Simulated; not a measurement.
These are results of an electronic-structure code, DFT PBE, scalar-relativistic, plane waves, PAW, not measurements. All cells share a 420 eV cutoff and Γ-centred k meshes spaced at most about 0.3 Å⁻¹ (about 0.25 or finer for metals, 2π included). Spin is collinear in cells that carry moments; the others ran without spin or lost their moments.

These are static total energies at zero pressure.

Problem. Order these relaxed structures of V2SiS3 by energy, lowest first, with the energy over the lowest of them.
A.
(no moments)
```cif
data_structure
_symmetry_space_group_name_H-M 'P4/mmm'
_symmetry_Int_Tables_number 123
_cell_length_a 3.3180
_cell_length_b 3.3180
_cell_length_c 8.5647
_cell_angle_alpha 90.000
_cell_angle_beta 90.000
_cell_angle_gamma 90.000
_cell_volume 94.29
loop_
_atom_site_label
_atom_site_type_symbol
_atom_site_symmetry_multiplicity
_atom_site_Wyckoff_symbol
_atom_site_fract_x
_atom_site_fract_y
_atom_site_fract_z
_atom_site_occupancy
V1 V 2 g 0.00000 0.00000 0.88623 1
Si1 Si 1 d 0.50000 0.50000 0.50000 1
S1 S 1 b 0.00000 0.00000 0.50000 1
S2 S 2 h 0.50000 0.50000 0.20042 1
```

B.
(parallel moments up to 0.7 μB)
```cif
data_structure
_symmetry_space_group_name_H-M 'P-62m'
_symmetry_Int_Tables_number 189
_cell_length_a 5.7276
_cell_length_b 5.7276
_cell_length_c 3.0684
_cell_angle_alpha 90.000
_cell_angle_beta 90.000
_cell_angle_gamma 120.000
_cell_volume 87.18
loop_
_atom_site_label
_atom_site_type_symbol
_atom_site_symmetry_multiplicity
_atom_site_Wyckoff_symbol
_atom_site_fract_x
_atom_site_fract_y
_atom_site_fract_z
_atom_site_occupancy
V1 V 2 c 0.33333 0.66667 0.00000 1
Si1 Si 1 a 0.00000 0.00000 0.00000 1
S1 S 3 g 0.65520 0.65520 0.50000 1
```

C.
(no moments)
```cif
data_structure
_symmetry_space_group_name_H-M 'P4mm'
_symmetry_Int_Tables_number 99
_cell_length_a 4.6105
_cell_length_b 4.6105
_cell_length_c 4.5882
_cell_angle_alpha 90.000
_cell_angle_beta 90.000
_cell_angle_gamma 90.000
_cell_volume 97.53
loop_
_atom_site_label
_atom_site_type_symbol
_atom_site_symmetry_multiplicity
_atom_site_Wyckoff_symbol
_atom_site_fract_x
_atom_site_fract_y
_atom_site_fract_z
_atom_site_occupancy
V1 V 2 c 0.50000 0.00000 0.26208 1
Si1 Si 1 b 0.50000 0.50000 0.05532 1
S1 S 2 c 0.50000 0.00000 0.76696 1
S2 S 1 a 0.00000 0.00000 0.27917 1
```

D.
(no moments)
```cif
data_structure
_symmetry_space_group_name_H-M 'P4/mmm'
_symmetry_Int_Tables_number 123
_cell_length_a 2.9441
_cell_length_b 2.9441
_cell_length_c 9.5960
_cell_angle_alpha 90.000
_cell_angle_beta 90.000
_cell_angle_gamma 90.000
_cell_volume 83.18
loop_
_atom_site_label
_atom_site_type_symbol
_atom_site_symmetry_multiplicity
_atom_site_Wyckoff_symbol
_atom_site_fract_x
_atom_site_fract_y
_atom_site_fract_z
_atom_site_occupancy
V1 V 2 g 0.00000 0.00000 0.33908 1
Si1 Si 1 a 0.00000 0.00000 0.00000 1
S1 S 2 h 0.50000 0.50000 0.20463 1
S2 S 1 d 0.50000 0.50000 0.50000 1
```

Solution. A (0 meV/atom), B (26 meV/atom), C (74 meV/atom), D (117 meV/atom). Forms: A P4/mmm; B P-62m; C P4mm; D P4/mmm. All come from invented guesses.

For metals, differences of a few meV/atom aren't resolved. No Hubbard U is applied to the 3d shell of V. The magnetic state reached may not be the lowest. Cells relaxed within their symmetry can be saddle points. Some structure types and database cells were kept out of the candidates from the start, so a known form may be missing.
